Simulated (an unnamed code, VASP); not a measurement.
One calculation of PtS, two programs

```xyz
2
Lattice="0.0000 2.5244 2.5244 2.5244 0.0000 2.5244 2.5244 2.5244 0.0000" Properties=species:S:1:pos:R:3 pbc="T T T"
Pt    0.0000    0.0000    0.0000
S     2.5244    2.5244    2.5244
```

Alike in both runs: functional PBE; k mesh 13 × 13 × 13; occupations fermi-dirac, width 0.05 eV; no spin polarisation.

The unnamed code relaxed the structure, and its values are those at the end. VASP's run is a single point on that final structure, the one shown.

|  | VASP | unnamed code |
| --- | --- | --- |
| version | VASP 6.6.1 | unnamed code |
| potentials or method | VASP PAW PBE potentials, release 64 (Pt, S) | PAW with the unnamed code's default frozen-core files, scalar-relativistic |
| plane-wave cutoff (eV) | 520 | 420 |
| valence electrons in the cell | 16 | 24 |

|  | VASP | unnamed code | unnamed code less VASP |
| --- | --- | --- | --- |
| pressure (GPa) | -0.2 | 0.0 | +0.24 |

The functional is the same, so the differences come from potentials, cutoffs and numerics. The two sets of potentials don't hold the same shells in valence.

The runs have no spin-orbit coupling, so splittings on Pt are missing.
